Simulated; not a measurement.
## What DFT gives for ZnS

```xyz
2
Lattice="0.0000 2.8003 2.8003 2.8003 0.0000 2.8003 2.8003 2.8003 0.0000" Properties=species:S:1:pos:R:3 pbc="T T T"
Zn    1.4002    1.4002    1.4002
S     0.0000    0.0000    0.0000
```

Single point with PBE, no spin polarisation. Cutoff 420 eV, PAW datasets, 8×8×8 Γ-centred k mesh, fermi-dirac filling (width 0.0239 eV).

Question: Give the Bader charges.

Answer: Bader charges in e: Zn +0.89, S -0.89. In the mean Zn gives up most and S takes most.

Question: Describe some of the short contacts.

Answer: Zn–S at 2.43 Å: least valence density 0.41 e/Å³ and ELF 0.32 there. These are pseudo-fields; inside the PAW spheres they differ from the all-electron ones.

Question: Is there a gap, and of what kind?

Answer: The gap is 1.66 eV, direct at the points sampled.

Question: What does the stress say?

Answer: The pressure is -4.9 GPa (compression positive), so with the atoms held at these fractions the cell would first shrink.

Origin: a known structure type with other elements, at an estimated volume, so it need not be a known compound.

Cost: the run behind this (2 atoms in its input) took 20 s on one thread (processor not recorded). The program was a development build.
